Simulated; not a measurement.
# Na started on an O site next to O started in the widest void in cubic perovskite SrHfO3, 41 atoms, charge +1

All numbers come from an electronic-structure code (PAW, plane waves, no spin–orbit coupling) at the single k point (¼, ¼, ¼) without its symmetry partners. The atoms were relaxed with PBEsol in a fixed cell; other functionals are single points on those atoms unless said otherwise. The valence top and gap of the host come from its small cell on a dense mesh, with the band extrema sought between the mesh points, lined up by the mean potential, PBEsol gap 3.72 eV, HSE06 gap 5.38 eV. The charge correction uses an assumed dielectric constant of 26.

Cell: a = 8.211 Å, b = 8.211 Å, c = 8.211 Å, α = 90.00°, β = 90.00°, γ = 90.00°.

Nearest atoms after relaxation, from the placed atom (for vacancies from the middle of the vacant sites): O at 2.15 Å, O at 2.15 Å, O at 2.20 Å, O at 2.30 Å, Sr at 2.41 Å, Sr at 2.70 Å, O at 2.70 Å, O at 2.70 Å.

Chemical potentials μ are those of reference phases of the elements at zero temperature by the same functional (the usual solids, diamond for C, grey Sn, and the molecules H2, N2, O2, F2, Cl2, Br2 and S8).

```tsv
functional	E(defect) − E(host) − Σ nμ + q·E_VBM (eV)	monopole (eV)	alignment (eV)	formation energy at E_F = VBM (eV)	moment (μB)	wall time, shared host
PBEsol	-1.87	0.10	-0.10	-1.87	0 (no spin)	11 s on NVIDIA GB300 (relaxation)
```

Question: Estimate the formation energy and moment that HSE06 gives on these atoms.

Answer: -2.51 eV at E_F = VBM (-2.51 eV before the monopole term 0.10 eV and the alignment -0.10 eV), moment 0 (no spin).

Question: How does the monopole term follow by hand for this cubic cell?

Answer: q²·α·e²/(4πε₀)/(2εL) with the Madelung constant α = 2.837 and e²/4πε₀ = 14.40 eV·Å: 1 × 2.837 × 14.40 / (2 × 26 × 8.211) = 0.10 eV.

HSE06 one-electron levels near the gap (the ten most localised at most), from the host's valence top, not corrected for the charge's images:

```csv
level (eV),spin,filling,atoms sharing it,element of the atom with most weight
-0.28,both,2.00,19.3,spread
-0.25,both,2.00,20.4,spread
-0.19,both,2.00,19.8,spread
-0.16,both,2.00,14.1,spread
```

All elements are taken at their own reference at once; growth conditions shift these energies, within the limits that competing phases set.

The ideal cubic host may itself distort, and that gain is in these energies.

One k point and a cell of this size can leave errors of several tenths of an eV in such numbers.
